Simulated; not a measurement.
**Structure search for In₃GaSb₂N₂**

Method: DFT PBE, scalar-relativistic, plane waves, PAW. Settings: cutoff 420 eV, Γ-centred meshes spaced at most about 0.3 Å⁻¹, and about 0.25 Å⁻¹ or finer for metals (2π included), Gaussian smearing. No spin polarisation.

The zero of energy is the elements' standard structures at the same level (N₂ as a molecule); no fitted shifts are applied.

Temperature and zero-point effects are left out. The comparison covers the computed candidates alone. Weakly bound directions are ill-defined at this level, which has no dispersion term (P3m1, Pm), and this can change margins and order among such cells. Spin–orbit coupling, which can matter for Sb, is left out. The zero gap of P3m1, Cmm2 may come from the functional, which often closes small gaps.

Invented guesses were relaxed alike, and ends that match in structure were merged. ΔE counts from the first row. Coordination counts N or Sb atoms around Ga and In (for each partner element, those within 1.25 times its shortest distance or 1.15 times the sum of covalent radii, where it is the nearest in units of that sum or under 1.3; a plus sign parts groups by distance over the sum of covalent radii; a slash parts the counts of unlike sites). The ends were matched against large subsets of the Crystallography Open Database and the Materials Project, so a missing match doesn't prove that a structure is unreported.

```
#                         reached from  type and space group  atoms  Å³/atom    coordination  ΔE (meV/atom)  gap on mesh (eV)  in databases
1  a cell proposed by chemical analogy        P3m1 (No. 156)      8     21.6  In 1+3/4, Ga 4              0              0.00      no match
2  a cell proposed by chemical analogy            Pm (No. 6)      8     22.7    In 3/4, Ga 4             22              0.00      no match
3  a cell proposed by chemical analogy         Cmm2 (No. 35)      8     23.2      In 4, Ga 4            142              0.00      no match
```

The lowest: Space group P3m1 (No. 156), trigonal, a = 3.337 Å, c = 17.923 Å. Around In on its first site lie 1 Sb at 3.09 Å, 6 In at 3.34 Å and 3 Sb at 3.78 Å; In on its second site is surrounded by 3 N at 2.12 Å and 1 Sb at 2.91 Å; around Ga lie 4 N at 1.95–2.02 Å; Sb on its first site is surrounded by 1 In at 3.09 Å, 6 Sb at 3.34 Å and 3 In at 3.55 Å; N on its first site is surrounded by 1 Ga at 1.95 Å and 3 In at 2.12 Å; 3 more sites not described. Its energy over the elements is +0.07 eV/atom. It can't be a ground state, since the elements alone are lower. An observed structure of this formula, if there is one, may be missing.

```xyz
8
Lattice="3.3369 0.0000 0.0000 -1.6685 2.8898 0.0000 0.0000 0.0000 17.9230" Properties=species:S:1:pos:R:3 pbc="T T T"
In    1.6685    0.9633    9.3948
In    0.0000    1.9266    3.2323
In    0.0000    1.9266   15.4744
Ga    0.0000    0.0000    0.4013
Sb    1.6685    0.9633   12.4885
Sb    0.0000    1.9266    6.1404
N     0.0000    0.0000    2.3493
N     0.0000    1.9266   17.7300
```

The second: Space group Pm (No. 6), monoclinic, a = 5.845 Å, b = 3.239 Å, c = 9.578 Å, β = 91.0°. In on its first site has 3 N at 2.14–2.22 Å and 1 Sb at 2.93 Å; around Ga lie 3 N at 1.96–1.97 Å and 1 Sb at 2.83 Å; around Sb on its first site lie 3 In at 2.93–3.05 Å and 2 Sb at 3.24 Å; N on its first site has 1 Ga at 1.97 Å and 3 In at 2.14–2.21 Å; 4 more sites not described. Counting N or Sb atoms around Ga and In, the first has In 1+3/4, Ga 4 and the second has In 3/4, Ga 4. Cells relaxed within their symmetry can be saddle points.

```cif
data_structure
_symmetry_space_group_name_H-M 'Pm'
_symmetry_Int_Tables_number 6
_cell_length_a 5.8454
_cell_length_b 3.2391
_cell_length_c 9.5775
_cell_angle_alpha 90.000
_cell_angle_beta 90.980
_cell_angle_gamma 90.000
_cell_volume 181.31
loop_
_atom_site_label
_atom_site_type_symbol
_atom_site_symmetry_multiplicity
_atom_site_Wyckoff_symbol
_atom_site_fract_x
_atom_site_fract_y
_atom_site_fract_z
_atom_site_occupancy
In1 In 1 b 0.50772 0.50000 0.86439 1
In2 In 1 b 0.94902 0.50000 0.64189 1
In3 In 1 a 0.42735 0.00000 0.19944 1
Ga1 Ga 1 a 0.01161 0.00000 0.96448 1
Sb1 Sb 1 b 0.44209 0.50000 0.56078 1
Sb2 Sb 1 a 0.92546 0.00000 0.25382 1
N1 N 1 a 0.34922 0.00000 0.97257 1
N2 N 1 b 0.88754 0.50000 0.87584 1
```

Some structure types and database cells were kept out of the candidates from the start, so a known form may be missing.
